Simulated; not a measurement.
# SnO: from a guess to a relaxed structure

Where does this trial cell of SnO go when cell and atoms are let free?

Method: DFT PBE, scalar-relativistic, plane waves, PAW.

3 further runs of the same task are left out: 2 that didn't finish, 1 set aside as unsound or not needed.

## 1. The system as given

It takes space group F-43m (No. 216, cubic). The conventional cell has a = 5.147 Å, b = 5.147 Å, c = 5.147 Å, α = 90.00°, β = 90.00°, γ = 90.00°. Around Sn (site symmetry -43m) lie 4 O at 2.23 Å. O (site symmetry -43m) is surrounded by 4 Sn at 2.23 Å.

As a file:

```cif
data_structure
_symmetry_space_group_name_H-M 'P 1'
_symmetry_Int_Tables_number 1
_cell_length_a 3.6392
_cell_length_b 3.6392
_cell_length_c 3.6392
_cell_angle_alpha 60.000
_cell_angle_beta 60.000
_cell_angle_gamma 60.000
_cell_volume 34.08
loop_
_atom_site_label
_atom_site_type_symbol
_atom_site_fract_x
_atom_site_fract_y
_atom_site_fract_z
_atom_site_occupancy
Sn1 Sn 0.75000 0.75000 0.75000 1
O1 O 0.00000 0.00000 0.00000 1
```

A structure generator made this guess: species swapped into a database cell of BeSe (F-43m, No. 216), with O on the Be sites and Sn on the Se sites. Lengths come from tabulated atomic sizes and are only a guess.

## 2. A first look at the guess

input.yaml

```yaml
crystal:
  lattice:
    - [0.0, 2.5733001, 2.5733001]
    - [2.5733001, 0.0, 2.5733001]
    - [2.5733001, 2.5733001, 0.0]
  atoms:
    - { symbol: Sn, position: [0.75, 0.75, 0.75] }
    - { symbol: O, position: [0.0, 0.0, 0.0] }
basis:
  ecutwfc: 420
kpoints:
  mp_grid: { grid: [6, 6, 6] }
hamiltonian:
  xc: pbe
scf:
  occupations: { method: gaussian, width: 0.1 }
  lower_state_search: "off"
output:
  forces: true
  stress: true
  eigenvalues: true
```

On the command line:

```bash
$ dft run input.yaml --threads 1 --pin off --max-ram 2048MiB --backend cpu --events-out ev --progress --plain --runs-dir out
```

The log of the run, shortened:

```text
Warning: RAYON_NUM_THREADS=1 ignored (pool sized by the plan → 1); use --threads N
[...]
Pseudopotentials: kind: paw
Pseudopotential: Sn, paw, valence charge 14, recommended cutoff 420 eV (normal), Sn.paw
Pseudopotential: O, paw, valence charge 6, recommended cutoff 420 eV (normal), O.paw
Functional definition: PBE
[...]
Crystal: 2 atoms, lattice volume = 34.080 Å³
Basis set: ecut = 420 eV, 645 PW (Γ), exchange–correlation on 50×50×50 points (8 copies of the dense FFT grid, shifted against one another)
Bands: 14, of which v1, the nominal top of the filled ones, is band 10 counted from 1 (9 counted from 0)
Symmetry: 24 space group operations
Space group: F-43m (ITA 216), of the structure as read, at distance tolerance 3.2e-5 Å
k-points: 16 of 216 (time reversal used)
[...]
SCF iter   1: F=—  HF=-6590.482813 eV  |F-HF|=—  |Δ(HF+E_count)|=         —  Δρ=1.20e-2  dr2=5.36e-2  ethr=1.77e-3  ⟨swp⟩=5.1  Hψ=1238  notcnv=0
[...]
SCF iter   7: F=-6590.473600 eV  HF=-6590.473600 eV  |F-HF|=9.40e-10  |Δ(HF+E_count)|=   1.14e-8  Δρ=3.53e-6  dr2=3.96e-9  ethr=5.00e-10  ⟨swp⟩=5.9  Hψ=1108  notcnv=0
[...]
SCF converged after 7 iterations
Free energy (F): -6590.473600 eV
[...]
E sigma→0 (E₀):  -6590.470994 eV
Entropy (-TS):   -0.005213 eV (-2.607 meV/atom)
Fermi energy:    11.215293 eV
[...]
--- Forces (eV/Å), atoms counted from 1 ---
  atom   1  Sn    -0.00000000     0.00000000     0.00000000
  atom   2  O      0.00000000    -0.00000000     0.00000000
[...]
--- Stress (GPa, compression-positive) ---
       15.502300       0.000000      -0.000000
        0.000000      15.502300       0.000000
       -0.000000       0.000000      15.502300
  P = ⅓ Tr σ = 15.5023 GPa (155.023 kbar)
--- Band table (eV; the first three rows and the last of 16) ---
  k-point 0: bands = ["-11.1205", "-11.1205", "-11.1205", "-11.0240", "-11.0240", "-9.4163", "4.4844", "6.3897", "6.3897", "6.3897", "15.9042", "15.9042", "15.9042", "21.2142"]
[...]
```

Wall time 0.87 s (1 thread of Arm Neoverse V2, shared host); peak memory 0.27 GiB.

Read-out: pressure 15.5 GPa, largest force 0.00 eV/Å, gap on this mesh none (metal). A cheap, loose relaxation comes first.

## 3. A loose first relaxation

input.yaml, as its differences from that of step 2:

```diff
@@ -21 +21,6 @@
   eigenvalues: true
+relax:
+  adjacent_minimum: "off"
+  f_tol: 0.04
+  max_steps: 70
+  cell: { stress_tol: 0.4 }
```

On the command line:

```bash
$ dft run input.yaml --threads 1 --pin off --max-ram 2048MiB --backend cpu --events-out ev --progress --plain --runs-dir out
```

The log of the run:

```text
Warning: RAYON_NUM_THREADS=1 ignored (pool sized by the plan → 1); use --threads N
Engine: dft, aarch64-unknown-linux-gnu
[... 4 set-up lines as earlier in the session ...]
  parameter kappa = 0.804
  parameter beta = 0.06672455060314922
  exchange = pbe_x(kappa = kappa, mu = beta*pi^2/3)
  correlation = pbe_c(beta = beta)
Crystal: 2 atoms, lattice volume = 34.080 Å³
Basis set: ecut = 420 eV, 645 PW (Γ), exchange–correlation on 50×50×50 points (8 copies of the dense FFT grid, shifted against one another)
Bands: 14, of which v1, the nominal top of the filled ones, is band 10 counted from 1 (9 counted from 0)
[... 2 set-up lines as earlier in the session ...]
k-points: 16 of 216 (time reversal used)
Non-local potential: Sn, projectors of the file, l = 0: 2, l = 1: 2, l = 2: 2, l = 3: 2
Non-local potential: O, projectors of the file, l = 0: 2, l = 1: 2, l = 2: 1
PAW form: soft (Blöchl's): semilocal exchange-correlation on the pseudo side does not see the compensation charge
PAW one-centre angular grid: Sn, 590 points (default); XC on 64 Gauss nodes
PAW one-centre angular grid: O, 110 points (default); XC on 64 Gauss nodes
Initial density: superposition of atomic densities (neutral atoms: chi_scale 0, normalization atom), corrected by the library's trained network
Initial wavefunctions: pseudopotential atomic-orbital guess
Functional: x = pbe(κ = 0.804, μ = 0.2195149727645171), c = pbe(β = 0.06672455060314922)
SCF iter   1: F=—  HF=-6590.482813 eV  |F-HF|=—  |Δ(HF+E_count)|=         —  Δρ=1.20e-2  dr2=5.36e-2  ethr=1.77e-3  ⟨swp⟩=5.1  Hψ=1238  notcnv=0
preconditioner: auto → none  [insulator: Δε(μ)=0.157 eV  Ē_g=19.833 eV  σ=0.100 eV  W_gap=0.63  n_scr=14 (ndim 8)  ℏωp=28.4 eV  f_vac=0.012  D(μ)=0.72/eV (n_scr^D=0)  ε∞_Penn≈3.1]
SCF iter   2: F=—  HF=-6590.488026 eV  |F-HF|=—  |Δ(HF+E_count)|=   5.21e-3  Δρ=1.57e-2  dr2=7.44e-2  ethr=2.68e-4  ⟨swp⟩=2.1  Hψ=473  notcnv=0
preconditioner: auto → LDOS  [insulator: Δε(μ)=0.112 eV  Ē_g=19.896 eV  σ=0.100 eV  W_gap=0.50  n_scr=14 (ndim 8)  ℏωp=28.4 eV  f_vac=0.011  D(μ)=1.26/eV (n_scr^D=14)  ε∞_Penn≈3.0  β→1.0]
SCF iter   3: F=—  HF=-6590.473488 eV  |F-HF|=—  |Δ(HF+E_count)|=   1.45e-2  Δρ=1.89e-3  dr2=9.65e-4  ethr=2.68e-4  ⟨swp⟩=2.1  Hψ=318  notcnv=0
SCF iter   4: F=—  HF=-6590.473622 eV  |F-HF|=—  |Δ(HF+E_count)|=   1.34e-4  Δρ=5.36e-4  dr2=6.39e-5  ethr=4.83e-6  ⟨swp⟩=2.1  Hψ=371  notcnv=0
SCF iter   5: F=—  HF=-6590.473593 eV  |F-HF|=—  |Δ(HF+E_count)|=   2.84e-5  Δρ=1.46e-4  dr2=5.29e-6  ethr=3.20e-7  ⟨swp⟩=2.0  Hψ=382  notcnv=0
SCF iter   6: F=—  HF=-6590.473600 eV  |F-HF|=—  |Δ(HF+E_count)|=   6.76e-6  Δρ=3.82e-5  dr2=7.12e-7  ethr=2.64e-8  ⟨swp⟩=2.1  Hψ=291  notcnv=0
SCF iter   7: F=-6590.473600 eV  HF=-6590.473600 eV  |F-HF|=9.40e-10  |Δ(HF+E_count)|=   1.14e-8  Δρ=3.53e-6  dr2=3.96e-9  ethr=5.00e-10  ⟨swp⟩=5.9  Hψ=1108  notcnv=0
SCF 1 converged in 7 iterations: F = -6590.473600 eV  dr2 = 3.96e-9
relax step   1: F+E_penalty+E_count = -6590.47360011 eV  Δ(F+E_penalty+E_count) = +0.000e0 eV  max|allowed force component| = 5.921e-16 eV/Å  Δτ_max = 0.0000 Å  P = +15.502 GPa  Ω = 34.080 Å³  (7 SCF iters, dr2 threshold 1.00e-7 eV, accepted)
Crystal: 2 atoms, lattice volume = 39.356 Å³
Basis set: ecut = 420 eV, 749 PW (Γ), exchange–correlation on 50×50×50 points (8 copies of the dense FFT grid, shifted against one another)
Initial density: handed on by an earlier stage of this run
Initial wavefunctions: those handed on with the density
iter 1 solved again at ethr=7.82e-5 eV; its pass at ethr=3.10e-3 eV (dr2=1.56e-2 eV) is discarded
SCF iter   1: F=—  HF=-6590.744872 eV  |F-HF|=—  |Δ(HF+E_count)|=         —  Δρ=7.59e-3  dr2=1.56e-2  ethr=7.82e-5  ⟨swp⟩=1.0  Hψ=1697  notcnv=0
preconditioner: auto → none  [insulator: Δε(μ)=0.489 eV  Ē_g=19.081 eV  σ=0.100 eV  W_gap=0.75  n_scr=14 (ndim 8)  ℏωp=26.5 eV  f_vac=0.037  D(μ)=0.50/eV (n_scr^D=0)  ε∞_Penn≈2.9]
SCF iter   2: F=—  HF=-6590.744614 eV  |F-HF|=—  |Δ(HF+E_count)|=   2.58e-4  Δρ=2.92e-3  dr2=4.40e-3  ethr=7.81e-5  ⟨swp⟩=2.1  Hψ=290  notcnv=0
SCF iter   3: F=—  HF=-6590.748023 eV  |F-HF|=—  |Δ(HF+E_count)|=   3.41e-3  Δρ=6.50e-3  dr2=1.62e-2  ethr=2.20e-5  ⟨swp⟩=2.0  Hψ=304  notcnv=0  recentre
SCF iter   4: F=—  HF=-6590.744942 eV  |F-HF|=—  |Δ(HF+E_count)|=   3.08e-3  Δρ=4.82e-4  dr2=4.90e-5  ethr=2.20e-5  ⟨swp⟩=2.0  Hψ=305  notcnv=0
SCF iter   5: F=—  HF=-6590.744957 eV  |F-HF|=—  |Δ(HF+E_count)|=   1.49e-5  Δρ=7.59e-5  dr2=1.71e-6  ethr=2.45e-7  ⟨swp⟩=2.0  Hψ=293  notcnv=0
SCF iter   6: F=-6590.744958 eV  HF=-6590.744958 eV  |F-HF|=2.47e-8  |Δ(HF+E_count)|=   9.56e-7  Δρ=1.13e-5  dr2=3.44e-8  ethr=1.00e-9  ⟨swp⟩=7.0  Hψ=1159  notcnv=0
SCF 2 converged in 6 iterations: F = -6590.744958 eV  dr2 = 3.44e-8
relax step   2: F+E_penalty+E_count = -6590.74495823 eV  Δ(F+E_penalty+E_count) = -2.714e-1 eV  max|allowed force component| = 1.203e-16 eV/Å  Δτ_max = 0.0000 Å  P = +2.259 GPa  Ω = 39.356 Å³  energy of the carried Pulay correction = -1.416e-2 eV  (6 SCF iters, dr2 threshold 2.00e-7 eV, accepted)
Crystal: 2 atoms, lattice volume = 40.422 Å³
iter 1 solved again at ethr=2.14e-6 eV; its pass at ethr=3.10e-3 eV (dr2=4.28e-4 eV) is discarded
SCF iter   1: F=—  HF=-6590.750237 eV  |F-HF|=—  |Δ(HF+E_count)|=         —  Δρ=1.28e-3  dr2=4.04e-4  ethr=2.14e-6  ⟨swp⟩=2.0  Hψ=1535  notcnv=0
preconditioner: auto → none  [insulator: Δε(μ)=0.558 eV  Ē_g=18.959 eV  σ=0.100 eV  W_gap=0.75  n_scr=14 (ndim 8)  ℏωp=26.1 eV  f_vac=0.034  D(μ)=0.50/eV (n_scr^D=0)  ε∞_Penn≈2.9]
SCF iter   2: F=—  HF=-6590.750207 eV  |F-HF|=—  |Δ(HF+E_count)|=   3.00e-5  Δρ=6.79e-4  dr2=2.46e-4  ethr=2.02e-6  ⟨swp⟩=2.0  Hψ=305  notcnv=0
SCF iter   3: F=—  HF=-6590.750190 eV  |F-HF|=—  |Δ(HF+E_count)|=   1.69e-5  Δρ=6.48e-4  dr2=1.33e-4  ethr=1.23e-6  ⟨swp⟩=2.0  Hψ=296  notcnv=0
SCF iter   4: F=—  HF=-6590.750181 eV  |F-HF|=—  |Δ(HF+E_count)|=   9.53e-6  Δρ=6.50e-5  dr2=1.44e-6  ethr=6.63e-7  ⟨swp⟩=2.1  Hψ=270  notcnv=0
SCF iter   5: F=-6590.750182 eV  HF=-6590.750182 eV  |F-HF|=5.06e-8  |Δ(HF+E_count)|=   7.52e-7  Δρ=1.55e-5  dr2=6.97e-8  ethr=1.00e-9  ⟨swp⟩=3.7  Hψ=1031  notcnv=0
SCF 3 converged in 5 iterations: F = -6590.750182 eV  dr2 = 6.97e-8
relax step   3: F+E_penalty+E_count = -6590.75018166 eV  Δ(F+E_penalty+E_count) = -5.223e-3 eV  max|allowed force component| = 4.718e-16 eV/Å  Δτ_max = 0.0000 Å  P = +0.133 GPa  Ω = 40.422 Å³  energy of the carried Pulay correction = -1.678e-2 eV  (5 SCF iters, dr2 threshold 2.00e-7 eV, accepted)
Basis set: ecut = 420 eV, 749 PW (Γ), exchange–correlation on 54×54×54 points (8 copies of the dense FFT grid, shifted against one another)
Initial wavefunctions: pseudopotential atomic-orbital guess (no wavefunctions were taken with the density)
iter 1 solved again at ethr=9.52e-7 eV; its pass at ethr=3.10e-3 eV (dr2=1.90e-4 eV) is discarded
SCF iter   1: F=—  HF=-6590.785340 eV  |F-HF|=—  |Δ(HF+E_count)|=         —  Δρ=1.76e-3  dr2=2.62e-4  ethr=9.52e-7  ⟨swp⟩=2.4  Hψ=1722  notcnv=0
preconditioner: auto → none  [insulator: Δε(μ)=0.565 eV  Ē_g=18.966 eV  σ=0.100 eV  W_gap=0.75  n_scr=14 (ndim 8)  ℏωp=26.1 eV  f_vac=0.031  D(μ)=0.50/eV (n_scr^D=0)  ε∞_Penn≈2.9]
SCF iter   2: F=—  HF=-6590.785674 eV  |F-HF|=—  |Δ(HF+E_count)|=   3.34e-4  Δρ=1.09e-3  dr2=3.85e-4  ethr=9.52e-7  ⟨swp⟩=2.0  Hψ=305  notcnv=0
SCF iter   3: F=—  HF=-6590.785662 eV  |F-HF|=—  |Δ(HF+E_count)|=   1.12e-5  Δρ=6.79e-4  dr2=4.73e-5  ethr=9.52e-7  ⟨swp⟩=2.0  Hψ=305  notcnv=0
SCF iter   4: F=—  HF=-6590.785726 eV  |F-HF|=—  |Δ(HF+E_count)|=   6.33e-5  Δρ=2.08e-4  dr2=3.97e-6  ethr=2.37e-7  ⟨swp⟩=2.0  Hψ=304  notcnv=0
SCF iter   5: F=—  HF=-6590.785733 eV  |F-HF|=—  |Δ(HF+E_count)|=   7.44e-6  Δρ=3.20e-5  dr2=9.16e-8  ethr=1.98e-8  ⟨swp⟩=2.0  Hψ=305  notcnv=0
SCF iter   6: F=—  HF=-6590.785733 eV  |F-HF|=—  |Δ(HF+E_count)|=   1.21e-7  Δρ=2.59e-6  dr2=6.45e-10  ethr=6.40e-12  ⟨swp⟩=4.1  Hψ=997  notcnv=0
SCF iter   7: F=-6590.785733 eV  HF=-6590.785733 eV  |F-HF|=1.91e-11  |Δ(HF+E_count)|=   1.46e-9  Δρ=3.06e-7  dr2=1.54e-11  ethr=3.23e-12  ⟨swp⟩=2.1  Hψ=756  notcnv=0
SCF 4 converged in 7 iterations: F = -6590.785733 eV  dr2 = 1.54e-11
relax step   4: F+E_penalty+E_count = -6590.78573294 eV  Δ(F+E_penalty+E_count) = -3.555e-2 eV  max|allowed force component| = 5.089e-16 eV/Å  Δτ_max = 0.0000 Å  P = +1.202 GPa  Ω = 40.422 Å³  stress off target by 1.20e0 GPa  SCF on the basis re-selected at this cell (its energy is not comparable with the rows above)  (7 SCF iters)
basis re-selected at this cell: Δ(F+E_penalty+E_count) = -3.555e-2 eV, ΔP = +1.069 GPa vs the last step (what re-selecting the basis moved, of the pressure what is left beyond the Pulay correction that the steps carried, after the strain that the cell walked since its last selection, with what the two solves' SCF thresholds leave and, on support functions, any second-order correction that the steps lacked; it is no measure of the basis error at this ecutwfc). The dense FFT grid was sized anew with the basis: this SCF ran on 27×27×27 points, the steps before it on 25×25×25, so part of this shift can come from that change (see relax.cell in the input reference). This SCF's stress stands 1.20e0 GPa from its target on what of the cell is left free (relax.cell.stress_tol is 4.00e-1 GPa) and its largest allowed force component is 5.09e-16 eV/Å (relax.f_tol is 4.00e-2 eV/Å): not within both, so this SCF does not close the relaxation
Crystal: 2 atoms, lattice volume = 41.046 Å³
Basis set: ecut = 420 eV, 821 PW (Γ), exchange–correlation on 54×54×54 points (8 copies of the dense FFT grid, shifted against one another)
iter 1 solved again at ethr=5.48e-7 eV; its pass at ethr=3.10e-3 eV (dr2=1.10e-4 eV) is discarded
SCF iter   1: F=—  HF=-6590.787030 eV  |F-HF|=—  |Δ(HF+E_count)|=         —  Δρ=6.04e-4  dr2=1.06e-4  ethr=5.48e-7  ⟨swp⟩=2.2  Hψ=1541  notcnv=0
preconditioner: auto → none  [insulator: Δε(μ)=0.594 eV  Ē_g=18.892 eV  σ=0.100 eV  W_gap=0.75  n_scr=14 (ndim 8)  ℏωp=25.9 eV  f_vac=0.033  D(μ)=0.50/eV (n_scr^D=0)  ε∞_Penn≈2.9]
SCF iter   2: F=—  HF=-6590.787022 eV  |F-HF|=—  |Δ(HF+E_count)|=   7.85e-6  Δρ=2.69e-4  dr2=4.28e-5  ethr=5.31e-7  ⟨swp⟩=2.0  Hψ=304  notcnv=0
SCF iter   3: F=—  HF=-6590.787026 eV  |F-HF|=—  |Δ(HF+E_count)|=   3.58e-6  Δρ=3.85e-4  dr2=5.35e-5  ethr=2.14e-7  ⟨swp⟩=2.0  Hψ=305  notcnv=0
SCF iter   4: F=—  HF=-6590.787016 eV  |F-HF|=—  |Δ(HF+E_count)|=   9.09e-6  Δρ=3.06e-5  dr2=3.04e-7  ethr=2.14e-7  ⟨swp⟩=2.0  Hψ=277  notcnv=0
SCF iter   5: F=-6590.787017 eV  HF=-6590.787017 eV  |F-HF|=1.08e-8  |Δ(HF+E_count)|=   1.31e-7  Δρ=8.62e-6  dr2=1.78e-8  ethr=1.00e-9  ⟨swp⟩=5.5  Hψ=1032  notcnv=0
SCF 5 converged in 5 iterations: F = -6590.787017 eV  dr2 = 1.78e-8
relax step   5: F+E_penalty+E_count = -6590.78701663 eV  Δ(F+E_penalty+E_count) = -1.284e-3 eV  max|allowed force component| = 7.772e-16 eV/Å  Δτ_max = 0.0000 Å  P = +0.187 GPa  Ω = 41.046 Å³  energy of the carried Pulay correction = -1.395e-3 eV  (5 SCF iters, dr2 threshold 2.00e-7 eV, accepted)
iter 1 solved again at ethr=1.35e-7 eV; its pass at ethr=3.10e-3 eV (dr2=2.70e-5 eV) is discarded
SCF iter   1: F=—  HF=-6590.788513 eV  |F-HF|=—  |Δ(HF+E_count)|=         —  Δρ=1.20e-4  dr2=8.13e-7  ethr=1.35e-7  ⟨swp⟩=2.8  Hψ=1778  notcnv=0
preconditioner: auto → none  [insulator: Δε(μ)=0.596 eV  Ē_g=18.897 eV  σ=0.100 eV  W_gap=0.75  n_scr=14 (ndim 8)  ℏωp=25.9 eV  f_vac=0.033  D(μ)=0.50/eV (n_scr^D=0)  ε∞_Penn≈2.9]
SCF iter   2: F=—  HF=-6590.788546 eV  |F-HF|=—  |Δ(HF+E_count)|=   3.29e-5  Δρ=6.50e-5  dr2=9.46e-7  ethr=4.07e-9  ⟨swp⟩=2.0  Hψ=305  notcnv=0
SCF iter   3: F=—  HF=-6590.788551 eV  |F-HF|=—  |Δ(HF+E_count)|=   4.99e-6  Δρ=4.73e-5  dr2=3.41e-7  ethr=4.07e-9  ⟨swp⟩=2.0  Hψ=296  notcnv=0
SCF iter   4: F=—  HF=-6590.788555 eV  |F-HF|=—  |Δ(HF+E_count)|=   3.55e-6  Δρ=1.26e-5  dr2=1.97e-8  ethr=1.71e-9  ⟨swp⟩=2.0  Hψ=271  notcnv=0
SCF iter   5: F=-6590.788555 eV  HF=-6590.788555 eV  |F-HF|=5.64e-9  |Δ(HF+E_count)|=   3.69e-7  Δρ=1.60e-6  dr2=2.88e-10  ethr=6.40e-12  ⟨swp⟩=3.4  Hψ=892  notcnv=0
SCF 6 converged in 5 iterations: F = -6590.788555 eV  dr2 = 2.88e-10
relax step   6: F+E_penalty+E_count = -6590.78855497 eV  Δ(F+E_penalty+E_count) = -1.538e-3 eV  max|allowed force component| = 6.291e-16 eV/Å  Δτ_max = 0.0000 Å  P = +0.196 GPa  Ω = 41.046 Å³  stress off target by 1.96e-1 GPa  SCF on the basis re-selected at this cell (its energy is not comparable with the rows above)  (5 SCF iters)
basis re-selected at this cell: Δ(F+E_penalty+E_count) = -1.538e-3 eV, ΔP = +0.009 GPa vs the last step (what re-selecting the basis moved, of the pressure what is left beyond the Pulay correction that the steps carried, after the strain that the cell walked since its last selection, with what the two solves' SCF thresholds leave and, on support functions, any second-order correction that the steps lacked; it is no measure of the basis error at this ecutwfc). This SCF's stress stands 1.96e-1 GPa from its target on what of the cell is left free (relax.cell.stress_tol is 4.00e-1 GPa) and its largest allowed force component is 6.29e-16 eV/Å (relax.f_tol is 4.00e-2 eV/Å): within both
SCF converged after 5 iterations
Free energy (F): -6590.788555 eV
Harris-Foulkes:  -6590.788555 eV  (|F-HF|=5.64e-9)
Internal energy: -6590.786044 eV  (E = F + TS)
E sigma→0 (E₀):  -6590.787300 eV
Entropy (-TS):   -0.002511 eV (-1.255 meV/atom)
Fermi energy:    8.156045 eV
--- Per-component energies (eV) ---
  E_band       = -125.267091
  E_kinetic    = 358.209822
  E_local      = -1359.047246  (includes V_loc(G=0)·N_el)
  E_nonlocal   = 15.106405
  E_hartree    = 717.663894
  E_xc         = -456.628291
  E_vxc        = -190.049384  (∫ρ·V_xc dr)
  E_paw        = -4290.346039  (= ΣΔE_a)
  E_vpaw       = -384.816381  (= ΣTr[D̂ρ^β])
  E_aug_tail   = 0.002330  (compensation charges beyond the density's cutoff)
  E_ewald      = -1575.746920
  E_smearing   = -0.002511  (= −TS)
  E_closure    = 0.000000  (closes the sum)
  Σ components = -6590.788555   (vs F -6590.788555, Δ=0.00e0)
--- Forces (eV/Å), atoms counted from 1 ---
  atom   1  Sn    -0.00000000     0.00000000     0.00000000
  atom   2  O      0.00000000    -0.00000000     0.00000000
  max |Σ_I F_I| component: 1.48e-16 eV/Å
--- Stress (GPa, compression-positive) ---
        0.196215      -0.000000      -0.000000
       -0.000000       0.196215       0.000000
       -0.000000       0.000000       0.196215
  P = ⅓ Tr σ = 0.1962 GPa (1.962 kbar)
--- Band table (eV; the first three rows and the last of 16) ---
  k-point 0: bands = ["-13.5555", "-13.5555", "-13.5555", "-13.5171", "-13.5171", "-10.5322", "1.8905", "4.6717", "4.6717", "4.6717", "12.5463", "12.5463", "12.5463", "16.9897"]
  k-point 1: bands = ["-13.5819", "-13.5492", "-13.5492", "-13.5161", "-13.5161", "-10.4013", "1.4500", "4.5615", "4.5615", "5.0749", "11.3176", "12.6565", "12.6565", "17.6502"]
  k-point 2: bands = ["-13.6327", "-13.5443", "-13.5443", "-13.5063", "-13.5063", "-10.1250", "0.7088", "4.3568", "4.3568", "5.6228", "10.1289", "12.7260", "12.7260", "16.8343"]
  k-point 15: bands = ["-13.6931", "-13.5348", "-13.5210", "-13.5048", "-13.4969", "-9.8093", "0.6263", "3.2543", "3.2700", "8.1082", "8.7793", "11.5840", "12.6600", "15.2853"]
--- Relaxed structure (4 steps of the walk, 4 accepted, 2 SCFs on fresh bases) ---
  F+E_penalty+E_count = -6590.78855497 eV   max|allowed force component| = 6.291e-16 eV/Å   (the final SCF, on the basis selected at the relaxed cell)
  cell:  # Å, volume = 41.0455 Å³
    - [-2.458517005872122e-33, 2.737864442803704, 2.737864442803704]
    - [2.737864442803704, -1.2623784211498824e-32, 2.737864442803704]
    - [2.737864442803704, 2.737864442803704, -1.205055485779807e-32]
  atoms:
    - { symbol: Sn, position: [0.7499999999999999, 0.7499999999999999, 0.7499999999999999] }
    - { symbol: O, position: [-4.5396838164828996e-33, 3.9518559618327005e-33, 4.480433263494285e-33] }
```

Wall time 6 s (1 thread of Arm Neoverse V2, shared host); peak memory 0.29 GiB.

Step by step:

| step | energy from step 1 (eV/cell) | largest force component (eV/Å) | pressure (GPa) | volume (Å³) |
| --- | --- | --- | --- | --- |
| 1 | 0.0000 | 0.0000 | 15.50 | 34.08 |
| 2 | -0.2714 | 0.0000 | 2.26 | 39.36 |
| 3 | -0.2766 | 0.0000 | 0.13 | 40.42 |
| 4 | -0.3121 | 0.0000 | 1.20 | 40.42 |
| 5 | -0.3134 | 0.0000 | 0.19 | 41.05 |
| 6 | -0.3150 | 0.0000 | 0.20 | 41.05 |

Step 1 is the start. Steps 4, 6 each repeat the geometry before them on a plane-wave basis chosen anew, so the energy can jump there without any move.

Lengths and angles in the start's conventional setting:

|  | before | after | change |
| --- | --- | --- | --- |
| a (Å) | 5.147 | 5.476 | +6.4 % |
| b (Å) | 5.147 | 5.476 | +6.4 % |
| c (Å) | 5.147 | 5.476 | +6.4 % |
| volume (Å³/atom) | 17.04 | 20.52 | +20.4 % |
| shortest distance (Å) | 2.229 | 2.371 | +6.4 % |
| space group (0.01 Å) | F-43m | F-43m | same |

Forces and stress were held to the start's 24 operations: a distortion of lower symmetry was not tested.

[end of part 1 of 2]
